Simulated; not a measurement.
Theory: DFT PBE, scalar-relativistic, plane waves, PAW. Settings: cutoff 420 eV, Γ-centred meshes spaced at most about 0.3 Å⁻¹, and about 0.25 Å⁻¹ or finer for metals (2π included), Gaussian smearing. No spin polarisation.

These are static total energies at zero pressure.

Two relaxed structures of Y₃RhAu:

A. Space group Pm-3m (No. 221), cubic, a = 5.397 Å. Y has 2 Au at 2.70 Å, 4 Rh at 3.82 Å and 8 Y at 3.82 Å; Rh has 12 Y at 3.82 Å; Au is surrounded by 6 Y at 2.70 Å.

B. Space group Pm-3m (No. 221), cubic, a = 5.288 Å. Y has 2 Rh at 2.64 Å, 4 Au at 3.74 Å and 8 Y at 3.74 Å; around Rh lie 6 Y at 2.64 Å; Au has 12 Y at 3.74 Å.

Task: Which placement of the atoms is lower in energy, and by how much?

Result: B is lower, by 0.54 eV/atom. The two share one framework of sites and differ in which element sits where. A has the antiperovskite type, space group Pm-3m (No. 221), 31.4 Å³/atom and no gap on its mesh; B has the antiperovskite type, space group Pm-3m (No. 221), 29.6 Å³/atom and no gap. Counting all near atoms (those within 1.25 times the shortest distance at each site; a plus sign parts nearer from farther groups), A has Y 2, Rh 12+8, Au 6 and B has Y 2, Rh 6, Au 12+8. The denser one is the lower, and pressure would at first widen the difference. Both come from invented guesses.

Spin–orbit coupling, which can matter for Au, is left out.
